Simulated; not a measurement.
Method: DFT PBE, scalar-relativistic, plane waves, PAW. All cells share a 420 eV cutoff and Γ-centred k meshes spaced at most about 0.3 Å⁻¹ (about 0.25 or finer for metals, 2π included). No spin polarisation.

All energies are static (0 K, no zero-point motion).

Compare these two cells of TiB2N3, each relaxed at this level.

1.

Space group P4mm (No. 99). a = 3.261 Å, b = 3.261 Å, c = 4.754 Å, α = 90.00°, β = 90.00°, γ = 90.00°
```json
{"atom": "Ti", "site": "1a", "symmetry": "4mm", "x": "0.0000", "y": "0.0000", "z": "0.1036"}
{"atom": "B", "site": "1a", "symmetry": "4mm", "x": "0.0000", "y": "0.0000", "z": "0.6401"}
{"atom": "B", "site": "1b", "symmetry": "4mm", "x": "0.5000", "y": "0.5000", "z": "0.3286"}
{"atom": "N", "site": "2c", "symmetry": "2mm.", "x": "0.5000", "y": "0.0000", "z": "0.7603"}
{"atom": "N", "site": "1b", "symmetry": "4mm", "x": "0.5000", "y": "0.5000", "z": "0.6482"}
```

2.

Space group P6/mmm (No. 191). a = 4.679 Å, b = 4.679 Å, c = 2.358 Å, α = 90.00°, β = 90.00°, γ = 120.00°
```
atom  site  symmetry       x       y       z
  Ti    1a     6/mmm  0.0000  0.0000  0.0000
   B    2c      -6m2  0.3333  0.6667  0.0000
   N    3g       mmm  0.5000  0.0000  0.5000
```

Problem. Which is lower in energy, and by how much?

Solution. Cell 2 is lower, by 62 meV/atom. Cell 1 has space group P4mm (No. 99), 8.4 Å³/atom and no gap on its mesh; cell 2 has space group P6/mmm (No. 191), 7.4 Å³/atom and no gap. The shortest distance is 1.52 Å (B–N) in cell 1 and 1.79 Å (B–N) in cell 2. The denser one is the lower, and pressure would at first widen the difference. Even the lower one lies +1.09 eV/atom against the reference forms of the elements (uncorrected), so neither is stable at this level. In cell 1, Ti is surrounded by 1 B at 2.20 Å, 4 N at 2.31 Å and 5 B at 2.54–2.55 Å; B on its first site is surrounded by 4 N at 1.73 Å, 1 Ti at 2.20 Å, 4 N at 2.31 Å and 1 Ti at 2.55 Å; N on a site of symmetry 2mm is surrounded by 2 N at 1.72 Å, 2 B at 1.73 Å, 4 N at 2.31 Å and 2 Ti at 2.31 Å; 2 more sites not described. In cell 2, Ti has 2 Ti at 2.36 Å, 12 N at 2.62 Å and 6 B at 2.70 Å; around B lie 6 N at 1.79 Å, 2 B at 2.36 Å, 3 B at 2.70 Å and 3 Ti at 2.70 Å; N is surrounded by 4 B at 1.79 Å, 6 N at 2.34–2.36 Å and 4 Ti at 2.62 Å. Both come from invented guesses. The lowest form computed isn't among them: it has space group R-3m (No. 166), 11.5 Å³/atom and lies 1.32 eV/atom below the best shown.

Cells relaxed within their symmetry can be saddle points. Some types were kept out of the candidates beforehand, so the set may lack a known form.
